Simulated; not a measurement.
# H started in the second kind of void in perovskite LaGaO3, 41 atoms, charge 0

Wanted: geometry, frontier levels and spin of the defect cell, compared across PBEsol, HSE06 and r²SCAN.

Method: density functional theory, PAW datasets, plane waves.

## 1. Starting point

41 atoms (8 La, 8 Ga, 24 O, 1 H); a = 7.729 Å, b = 7.729 Å, c = 7.729 Å, α = 90.00°, β = 90.00°, γ = 90.00°. All atoms were shaken off their sites by about 0.02 Å along each axis. Defect site 1: (0.500, 0.750, 0.500). Starting moments add up to 1 μB.

Steps to follow: (2) PBEsol relaxation at the single k point (¼, ¼, ¼), on 8 threads of Arm Neoverse-V1; (3) HSE06 single point at the single k point (¼, ¼, ¼), on 8 threads of Arm Neoverse-V1; (4) r²SCAN single point at the single k point (¼, ¼, ¼), on 8 threads of Arm Neoverse-V1.

## 2. Relaxation of the positions (PBEsol)

File in.yaml:

```yaml
crystal:
  lattice:
    - [7.729308, 0.000000, 0.000000]
    - [0.000000, 7.729308, 0.000000]
    - [0.000000, 0.000000, 7.729308]
  atoms:
    - { symbol: La, position: [0.002775, 0.999454, 0.001727] }
    - { symbol: La, position: [0.002320, 0.998927, 0.499476] }
    - { symbol: La, position: [0.996926, 0.500365, 0.000179] }
    - { symbol: La, position: [0.994592, 0.494419, 0.497439] }
    - { symbol: La, position: [0.501292, 0.000231, 0.999400] }
    - { symbol: La, position: [0.499946, 0.999905, 0.499595], spin: 0.143 }
    - { symbol: La, position: [0.497492, 0.497386, 0.996339] }
    - { symbol: La, position: [0.501969, 0.500602, 0.500594], spin: 0.143 }
    - { symbol: Ga, position: [0.250286, 0.245670, 0.249762] }
    - { symbol: Ga, position: [0.250711, 0.253351, 0.749406] }
    - { symbol: Ga, position: [0.253106, 0.745810, 0.246164] }
    - { symbol: Ga, position: [0.253880, 0.747267, 0.751881] }
    - { symbol: Ga, position: [0.749039, 0.256194, 0.246472] }
    - { symbol: Ga, position: [0.748604, 0.250794, 0.755143] }
    - { symbol: Ga, position: [0.751588, 0.749916, 0.247647] }
    - { symbol: Ga, position: [0.751709, 0.754031, 0.751310] }
    - { symbol: O, position: [0.249222, 0.244804, 0.999679] }
    - { symbol: O, position: [0.245663, 0.249298, 0.502341] }
    - { symbol: O, position: [0.253674, 0.751618, 0.997963] }
    - { symbol: O, position: [0.247374, 0.751769, 0.505251], spin: 0.143 }
    - { symbol: O, position: [0.751147, 0.248001, 0.999984] }
    - { symbol: O, position: [0.749439, 0.251819, 0.499908] }
    - { symbol: O, position: [0.747588, 0.753080, 0.999912] }
    - { symbol: O, position: [0.746245, 0.749762, 0.504100], spin: 0.143 }
    - { symbol: O, position: [0.000799, 0.253116, 0.247535] }
    - { symbol: O, position: [0.998723, 0.246651, 0.751232] }
    - { symbol: O, position: [0.999305, 0.752199, 0.246189] }
    - { symbol: O, position: [0.995364, 0.751620, 0.752561] }
    - { symbol: O, position: [0.500612, 0.249432, 0.252063] }
    - { symbol: O, position: [0.503858, 0.245998, 0.751754] }
    - { symbol: O, position: [0.503902, 0.750330, 0.253756], spin: 0.143 }
    - { symbol: O, position: [0.496485, 0.748924, 0.752578], spin: 0.143 }
    - { symbol: O, position: [0.252152, 0.994822, 0.248932] }
    - { symbol: O, position: [0.249450, 0.998955, 0.751060] }
    - { symbol: O, position: [0.252541, 0.500850, 0.246597] }
    - { symbol: O, position: [0.248798, 0.502253, 0.751000] }
    - { symbol: O, position: [0.750220, 0.002697, 0.252794] }
    - { symbol: O, position: [0.753526, 0.000712, 0.752124] }
    - { symbol: O, position: [0.750481, 0.499639, 0.247293] }
    - { symbol: O, position: [0.750763, 0.501117, 0.750079] }
    - { symbol: H, position: [0.500109, 0.751592, 0.506100], spin: 0.143 }
  symmetry: { detect: false }
kpoints:
  mp_grid: { grid: [1, 1, 1], shift: [0.25, 0.25, 0.25] }
hamiltonian:
  xc: pbesol
magnetization:
  spin_polarized: true
scf:
  occupations: { method: fermi_dirac, width: 0.01 }
relax:
  f_tol: 0.03
  max_steps: 80
  escape_saddle: false
  adjacent_minimum: "off"
output:
  forces: true
  eigenvalues: true
  populations: true
  write_density: true
  write_potential: true
  elf: true
  volumetric_format: npy
```

Launch:

```
> dft run in.yaml --threads 8 --pin off --max-ram 13300MiB --runs-dir r --events-out ev --progress --plain
```

What it wrote:

```text
La: projections on atomic orbitals take those of the free atom [Kr 4d10] 4f0 5s2 5p6 5d1 6s2, of charge +0.00 (hamiltonian.pseudopotentials.projection_atoms); the dataset's partial waves leave at most 1.9e-5 of an orbital's norm unspanned inside its sphere
Pseudopotentials: kind: paw
Functional definition: PBEsol
  exchange = pbesol_x
  correlation = pbesol_c
Crystal: 41 atoms, lattice volume = 461.766 Å³
Basis set: ecut = 420 eV, 9045 PW (Γ), exchange–correlation on 108×108×108 points (8 copies of the dense FFT grid, shifted against one another)
Bands: 211, of which v1, the nominal top of the filled ones, is band 169 counted from 1 (168 counted from 0)
Symmetry: 1 space group operations
k-points: 1
Non-local potential: La, projectors of the file, l = 0: 3, l = 1: 2, l = 2: 2, l = 3: 3
Non-local potential: Ga, projectors of the file, l = 0: 2, l = 1: 2, l = 2: 3, l = 3: 1
Non-local potential: O, projectors of the file, l = 0: 2, l = 1: 2, l = 2: 1
Non-local potential: H, projectors of the file, l = 0: 2, l = 1: 1
PAW form: soft (Blöchl's): semilocal exchange-correlation on the pseudo side does not see the compensation charge
PAW frozen core: La, regenerated for the run's functional, and the local potential with it (the file was generated under x = pbe(κ = 0.804, μ = 0.2195149727645171), c = pbe(β = 0.06672455060314922))
PAW frozen core: Ga, regenerated for the run's functional, and the local potential with it (the file was generated under x = pbe(κ = 0.804, μ = 0.2195149727645171), c = pbe(β = 0.06672455060314922))
PAW frozen core: O, regenerated for the run's functional, and the local potential with it (the file was generated under x = pbe(κ = 0.804, μ = 0.2195149727645171), c = pbe(β = 0.06672455060314922))
PAW one-centre angular grid: La, 590 points (default); XC on 64 Gauss nodes
PAW one-centre angular grid: Ga, 590 points (default); XC on 64 Gauss nodes
PAW one-centre angular grid: O, 110 points (default); XC on 64 Gauss nodes
PAW one-centre angular grid: H, 110 points (default); XC on 64 Gauss nodes
Initial density: superposition of atomic densities (chi_scale 0.1, normalization cell, long waves kept (reshape's long-wave potential 0.02 eV rms))
Starting moments: Σ|m| = 1.001 μB on 7 of 41 sites
Initial wavefunctions: pseudopotential atomic-orbital guess
Functional: x = pbesol(κ = 0.804, μ = 0.12345679012345678), c = pbesol(β = 0.046)
SCF iter   1: F=—  HF=-92753.882463 eV  |F-HF|=—  |Δ(HF+E_count)|=         —  Δρ=3.99e-2 (↑3.94e-2 ↓3.99e-2)  dr2=2.24e1  dr2_m=5.52e-2  M=1.000 μB ∫|m|=1.029 μB  β_m=0.30  ethr=3.10e-3  ⟨swp⟩=4.0  Hψ=1564  notcnv=0
Mixer restart at iter 1: flushing history
[... from here the SCF cycle lines were not kept, up to the last twenty ...]
preconditioner: auto → Resta (q_TF=auto, 2.589 Å⁻¹)  ε∞=8.1  [insulator: Δε(μ)=0.214 eV  Ē_g=11.625 eV  σ=0.010 eV  W_gap=1.00  n_scr=146 (ndim 8)  ℏωp=31.0 eV  f_vac=0.000  D(μ)=0.00/eV (n_scr^D=0)  ε∞_Penn≈8.1]
spin=Collinear: Resta preconditioning applied to the charge; magnetization (m = ρ↑ − ρ↓) channel mixes plain (no charge-response kernel on spin).
SCF iter   2: F=—  HF=-92750.416666 eV  |F-HF|=—  |Δ(HF+E_count)|=    3.47e0  Δρ=2.43e-2 (↑2.43e-2 ↓2.37e-2)  dr2=6.46e0  dr2_m=5.23e-2  M=1.000 μB ∫|m|=1.027 μB  β_m=0.45  ethr=3.10e-3  ⟨swp⟩=2.0  Hψ=672  notcnv=0  defer=28
[... 7 lines of SCF cycles left out ...]
SCF iter   9: F=—  HF=-92755.392782 eV  |F-HF|=—  |Δ(HF+E_count)|=   8.33e-6  Δρ=2.54e-5 (↑2.54e-5 ↓2.38e-5)  dr2=8.30e-6  dr2_m=6.58e-8  M=1.000 μB ∫|m|=1.035 μB  β_m=0.76  ethr=1.17e-8  ⟨swp⟩=2.0  Hψ=747  notcnv=0  defer=71
SCF iter  10: F=-92755.392782 eV  HF=-92755.392783 eV  |F-HF|=8.94e-7  |Δ(HF+E_count)|=   4.24e-7  Δρ=8.72e-6 (↑8.56e-6 ↓8.72e-6)  dr2=1.27e-6  dr2_m=2.83e-8  M=1.000 μB ∫|m|=1.035 μB  ethr=2.46e-9  ⟨swp⟩=20.0  Hψ=4202  notcnv=0
SCF 1 converged in 10 iterations: F = -92755.392782 eV  dr2 = 1.27e-6
relax step   1: F+E_penalty+E_count = -92755.39278182 eV  Δ(F+E_penalty+E_count) = +0.000e0 eV  max|allowed force component| = 1.808e0 eV/Å  Δτ_max = 0.0000 Å  (10 SCF iters, dr2 threshold 2.25e-5 eV, accepted)
[... from here on, the SCF cycles and remarks between the steps are left out, and one step in 2 is shown ...]
relax step   2: F+E_penalty+E_count = -92755.64079284 eV  Δ(F+E_penalty+E_count) = -2.480e-1 eV  max|allowed force component| = 1.304e0 eV/Å  Δτ_max = 0.1957 Å  (6 SCF iters, dr2 threshold 1.00e-4 eV, accepted)
relax step   4: F+E_penalty+E_count = -92756.37942681 eV  Δ(F+E_penalty+E_count) = -2.601e-1 eV  max|allowed force component| = 6.179e-1 eV/Å  Δτ_max = 0.1650 Å  (6 SCF iters, dr2 threshold 1.00e-4 eV, accepted)
relax step   6: F+E_penalty+E_count = -92757.30840219 eV  Δ(F+E_penalty+E_count) = -5.154e-1 eV  max|allowed force component| = 6.365e-1 eV/Å  Δτ_max = 0.1986 Å  (7 SCF iters, dr2 threshold 1.00e-4 eV, accepted)
relax step   8: F+E_penalty+E_count = -92757.81952551 eV  Δ(F+E_penalty+E_count) = -7.724e-2 eV  max|allowed force component| = 1.048e-1 eV/Å  Δτ_max = 0.2000 Å  (8 SCF iters, dr2 threshold 1.39e-5 eV, accepted)
relax step  10: F+E_penalty+E_count = -92757.77782760 eV  Δ(F+E_penalty+E_count) = +6.664e-2 eV  max|allowed force component| = 5.945e-1 eV/Å  Δτ_max = 0.1075 Å  (7 SCF iters, dr2 threshold 1.55e-6 eV, rejected (line search))
relax step  12: F+E_penalty+E_count = -92757.85181235 eV  Δ(F+E_penalty+E_count) = -5.928e-4 eV  max|allowed force component| = 3.922e-2 eV/Å  Δτ_max = 0.0164 Å  (7 SCF iters, accepted)
relax step  14: F+E_penalty+E_count = -92757.85448147 eV  Δ(F+E_penalty+E_count) = -1.757e-3 eV  max|allowed force component| = 8.184e-2 eV/Å  Δτ_max = 0.0404 Å  (7 SCF iters, dr2 threshold 9.31e-7 eV, accepted)
relax step  16: F+E_penalty+E_count = -92757.81771169 eV  Δ(F+E_penalty+E_count) = +3.786e-2 eV  max|allowed force component| = 2.099e-1 eV/Å  Δτ_max = 0.1955 Å  (8 SCF iters, dr2 threshold 3.56e-6 eV, rejected (line search))
relax step  18: F+E_penalty+E_count = -92757.86182675 eV  Δ(F+E_penalty+E_count) = -1.686e-3 eV  max|allowed force component| = 6.798e-2 eV/Å  Δτ_max = 0.0453 Å  (6 SCF iters, dr2 threshold 8.34e-6 eV, accepted)
relax step  20: F+E_penalty+E_count = -92757.86732263 eV  Δ(F+E_penalty+E_count) = -6.476e-7 eV  max|allowed force component| = 1.177e-2 eV/Å  Δτ_max = 0.0000 Å  (4 SCF iters, accepted)
SCF converged after 4 iterations
Magnetization: 1.0000 μB (169.0000 up, 168.0000 down)
Absolute magnetization: 1.0430 μB (∫|ρ↑−ρ↓|, with the PAW one-centre terms)
Spin contamination: 0.0016 ħ² per cell (⟨S²⟩ above its minimum at these occupations)
Per-site moments (μB) at R_I (Å): [(0.0012385598387541245, 0.9828211257219873), (0.004492582667937641, 0.9800908189392273), (0.0013813794379230232, 0.9754946129138191), (0.004766456410954052, 0.978738237377851), (0.004475859783407568, 0.9749961411384056), (0.05937171100573417, 0.8980027196828888), (0.0216151867305152, 0.979095827795943), (0.04802129998746601, 0.8985893501885711), (0.00021623668624 [...]
Free energy (F): -92757.867323 eV
Harris-Foulkes:  -92757.867323 eV  (|F-HF|=5.69e-9)
Internal energy: -92757.867323 eV  (E = F + TS)
E sigma→0 (E₀):  -92757.867323 eV
Fermi energy:    14.557750 eV
--- Per-component energies (eV) ---
  E_band       = 606.786653
  E_kinetic    = 6725.675170
  E_local      = -23369.713437  (includes V_loc(G=0)·N_el)
  E_nonlocal   = 5428.587473
  E_hartree    = 10281.523068
  E_xc         = -3425.760132
  E_vxc        = -3920.638130  (∫ρ·V_xc dr)
  E_paw        = -61974.674318  (= ΣΔE_a)
  E_vpaw       = -4820.230068  (= ΣTr[D̂ρ^β])
  E_aug_tail   = 0.057100  (compensation charges beyond the density's cutoff)
  E_ewald      = -26432.669055
  E_core_change = 9.106808  (= ΣΔE_core)
  E_smearing   = -0.000000  (= −TS)
  E_closure    = 0.000000  (closes the sum)
  Σ components = -92757.867323   (vs F -92757.867323, Δ=0.00e0)
--- Forces (eV/Å), atoms counted from 1 ---
  atom   1  La    -0.00679907    -0.00061392     0.00138881
  atom   2  La     0.00111520    -0.00169743    -0.00091310
[... 3 atoms left out ...]
  atom   6  La    -0.00374764    -0.00524436     0.00166945
[... 1 atom left out ...]
  atom   8  La     0.00301303     0.00748152     0.00279340
[... 2 atoms left out ...]
  atom  11  Ga     0.00167330    -0.00259600     0.00158881
  atom  12  Ga    -0.00187698    -0.00249088     0.00839039
[... 6 atoms left out ...]
  atom  19  O     -0.00351662     0.00067605    -0.00861882
  atom  20  O     -0.00321221     0.00208336     0.00201197
  atom  21  O      0.00110206    -0.00445646    -0.01020009
  atom  22  O      0.00876001     0.00370864     0.00888618
[... 1 atom left out ...]
  atom  24  O      0.00074206    -0.00299071    -0.00170439
[... 4 atoms left out ...]
  atom  29  O     -0.00818732    -0.00616697     0.00053962
[... 1 atom left out ...]
  atom  31  O      0.00060346     0.00567219     0.00723161
  atom  32  O     -0.01177278    -0.00339105    -0.00236383
[... 4 atoms left out ...]
  atom  37  O      0.00338506     0.00769748    -0.00620612
[... 2 atoms left out ...]
  atom  40  O      0.00694114     0.00648931     0.00758584
  atom  41  H     -0.00097939     0.00242411    -0.01140009
  max |Σ_I F_I| component: 1.19e-5 eV/Å
--- Band table (eV) ---
[... 2 lines left out ...]
--- Relaxed structure (20 steps of the walk, 18 accepted, 0 SCFs on fresh bases) ---
  F+E_penalty+E_count = -92757.86732263 eV   max|allowed force component| = 1.177e-2 eV/Å
  atoms:
    - { symbol: La, position: [-0.008972924229264195, 1.0013385538343167, 0.005191806583055066] }
    - { symbol: La, position: [-0.0049566023783592095, 0.9985375230340854, 0.5105905710535508] }
[... 3 atoms left out ...]
    - { symbol: La, position: [0.48761694460792704, 1.0142000683163852, 0.49079131398947323] }
[... 1 atom left out ...]
    - { symbol: La, position: [0.5137957108667214, 0.4935751900438642, 0.4875351436325484] }
[... 2 atoms left out ...]
    - { symbol: Ga, position: [0.25088216545975345, 0.7504230130161796, 0.2494226482477703] }
    - { symbol: Ga, position: [0.24461036410445403, 0.750279166412678, 0.7500922860643369] }
[... 7 atoms left out ...]
    - { symbol: O, position: [0.2288301317079669, 0.7877242903732773, 0.5000184532378709] }
[... 3 atoms left out ...]
    - { symbol: O, position: [0.7714184782250498, 0.7060133900274163, 0.5003914371023545] }
[... 6 atoms left out ...]
    - { symbol: O, position: [0.5009796700419804, 0.7902733923419226, 0.2577478283281112] }
    - { symbol: O, position: [0.5003595144326118, 0.7064142264733164, 0.7581610625674426] }
[... 8 atoms left out ...]
    - { symbol: H, position: [0.5027483630657937, 0.7534209614058857, 0.5961157487700456] }
--- Löwdin populations: 41 sites ---
  site symbol       q [e]    m [muB]
     0     La      9.9655     0.0042
     1     La      9.9667     0.0138
[... 3 atoms left out ...]
     5     La     10.0774     0.2021
[... 1 atom left out ...]
     7     La     10.0395     0.1551
[... 2 atoms left out ...]
    10     Ga     12.1437    -0.0001
    11     Ga     12.1366    -0.0020
[... 7 atoms left out ...]
    19      O      6.5903     0.0182
[... 3 atoms left out ...]
    23      O      6.5815     0.0179
[... 6 atoms left out ...]
    30      O      6.5886     0.0075
    31      O      6.5453     0.2047
[... 8 atoms left out ...]
    40      H      0.8329     0.2475
  spilling = 0.003132 (of n_electrons = 337.000000)
```

Wall time 3.3 min (8 threads of Arm Neoverse-V1, shared host); peak memory 1.4 GiB.

The walk:

| accepted step | energy change (eV) | largest force component (eV/Å) | SCF cycles |
| --- | --- | --- | --- |
| 1 | 0.000 | 1.808 | 10 |
| 2 | -0.248 | 1.304 | 6 |
| 3 | -0.727 | 0.828 | 6 |
| 4 | -0.987 | 0.618 | 6 |
| 5 | -1.400 | 0.508 | 6 |
| 6 | -1.916 | 0.637 | 7 |
| 7 | -2.350 | 0.274 | 6 |
| 8 | -2.427 | 0.105 | 8 |
| 9 | -2.452 | 0.103 | 8 |
| 10 | -2.458 | 0.047 | 9 |
| 11 | -2.459 | 0.039 | 7 |
| 12 | -2.460 | 0.036 | 6 |
| 13 | -2.462 | 0.082 | 7 |
| 14 | -2.463 | 0.070 | 4 |
| 15 | -2.467 | 0.107 | 9 |
| 16 | -2.469 | 0.068 | 6 |
| 17 | -2.475 | 0.012 | 6 |
| 18 | -2.475 | 0.012 | 4 |

Largest shifts, less the median shift:

| atom | shift (Å) | dx | dy | dz |
| --- | --- | --- | --- | --- |
| H41 | 0.714 | 0.027 | 0.017 | 0.713 |
| O38 | 0.465 | -0.316 | -0.032 | -0.339 |
| O40 | 0.414 | 0.268 | -0.011 | 0.315 |
| O36 | 0.397 | -0.307 | -0.014 | -0.252 |
| O34 | 0.396 | 0.327 | 0.008 | 0.223 |
| O35 | 0.393 | 0.244 | 0.001 | 0.308 |
| O37 | 0.391 | 0.296 | -0.008 | 0.256 |
| O24 | 0.391 | 0.201 | -0.335 | -0.012 |

Neighbours of the placed atom H41, before and after:

| atom | before (Å) | after (Å) | own shift (Å) |
| --- | --- | --- | --- |
| O32 | 1.905 | 1.304 | 0.333 |
| La6 | 1.920 | 2.177 | 0.161 |
| La8 | 1.940 | 2.178 | 0.147 |
| O24 | 1.903 | 2.235 | 0.391 |
| O20 | 1.953 | 2.259 | 0.315 |
| Ga16 | 2.716 | 2.295 | 0.051 |
| Ga12 | 2.689 | 2.323 | 0.077 |
| O38 | 3.341 | 2.618 | 0.482 |

At the single k point (¼, ¼, ¼) the filled levels end at 14.090 eV and the empty ones begin at 15.025 eV, a spacing of 0.93 eV.

Where the spin sits (Löwdin, μB): H41 +0.25, O32 +0.20, La6 +0.20, La8 +0.16, La7 +0.06.

Density in a lattice plane of the grid's cell (edges 7.73 and 7.73 Å, at 0.498 of the third edge), which holds La and O and H.

Ten even steps from ' ' (0.06 e/Å³) to '@' (7.34 e/Å³):
```
::::..            ..::::::::..              ::::
....                ....::....                ..
                                ....            
            ::--::            ..==##==..        
          ::##@@**..          ::##@@##::        
          ..**%%++..          ..--==--..        
            ..::..                ....          
....                  ......      ..::..      ..
::::::..            ..::::::..              ..::
....::..          ..::::..::::              ..::
::::::..          ..::::..::..              ..::
::....              ....::....                ..
          ....                      ......      
        --**++::                  ..==##==..    
      ..++@@%%--                  ::##@@##..    
        ::++==..                  ..--==--..    
                                                
....                  ......                ....
::::..              ..::::::..              ::::
..::::            ..::....::::            ..::..
```
Columns run along the first of these edges and rows up along the second, over one cell in 24 and 20 even steps from the bottom left corner. Atoms in the plane (fractional): La at (0.99, 0.00), La at (0.01, 0.49), La at (0.49, 0.99), La at (0.49, 0.49), O at (0.22, 0.26), O at (0.29, 0.73), O at (0.79, 0.26), O at (0.71, 0.76), H at (0.75, 0.60).

ELF in the same plane.

Values, 12 rows by 12 columns:
```
0.79 0.82 0.10 0.07 0.15 0.81 0.71 0.76 0.19 0.19 0.15 0.84
0.25 0.09 0.20 0.73 0.65 0.18 0.35 0.24 0.81 0.81 0.29 0.11
0.05 0.04 0.60 0.67 0.70 0.59 0.04 0.63 0.62 0.71 0.54 0.03
0.19 0.10 0.39 0.82 0.82 0.28 0.17 0.19 0.62 0.53 0.17 0.05
0.83 0.81 0.19 0.31 0.20 0.69 0.83 0.61 0.41 0.99 0.74 0.64
0.01 0.67 0.57 0.03 0.41 0.75 0.02 0.80 0.47 0.91 0.49 0.82
0.70 0.80 0.22 0.21 0.22 0.85 0.66 0.82 0.12 0.15 0.12 0.70
0.35 0.21 0.74 0.82 0.37 0.18 0.41 0.17 0.31 0.81 0.80 0.23
0.04 0.50 0.74 0.50 0.69 0.05 0.04 0.04 0.61 0.63 0.65 0.60
0.32 0.16 0.73 0.80 0.34 0.10 0.22 0.08 0.28 0.78 0.74 0.19
0.75 0.78 0.10 0.13 0.15 0.83 0.81 0.80 0.09 0.12 0.14 0.80
0.03 0.81 0.27 0.03 0.42 0.73 0.02 0.80 0.23 0.03 0.39 0.74
```
Columns run along the first of these edges and rows up along the second, over one cell in 12 and 12 even steps from the bottom left corner. Atoms in the plane (fractional): La at (0.99, 0.00), La at (0.01, 0.49), La at (0.49, 0.99), La at (0.49, 0.49), O at (0.22, 0.26), O at (0.29, 0.73), O at (0.79, 0.26), O at (0.71, 0.76), H at (0.75, 0.60).

Both are smooth fields of the valence electrons: close to the nuclei they are not physical.

Spin density (up less down) in a lattice plane of the grid's cell (edges 7.73 and 7.73 Å, at 0.498 of the third edge), which holds La and O and H.

Ten even steps from ' ' (-0.01 e/Å³) to '@' (0.50 e/Å³):
```
                                                
                                                
                              ......            
                                ==++            
                                ..%%**..        
                                --##--          
                                                
                                ..--@@**::..    
                              ..::==##++--::    
                              ....::::::::..    
                                  ......        
                                                
                                                
                                                
                                                
                                                
                                                
                                                
                                                
                                                
```
Columns run along the first of these edges and rows up along the second, over one cell in 24 and 20 even steps from the bottom left corner. Atoms in the plane (fractional): La at (0.99, 0.00), La at (0.01, 0.49), La at (0.49, 0.99), La at (0.49, 0.49), O at (0.22, 0.26), O at (0.29, 0.73), O at (0.79, 0.26), O at (0.71, 0.76), H at (0.75, 0.60).

The highest ELF values outside the cores: 1.00 at H; 0.84 in the shell around O, 0.6 Å from O; 0.84 beside O, off the lines to its neighbours, 0.6 Å from O.

(Part 1 of 3 ends here.)
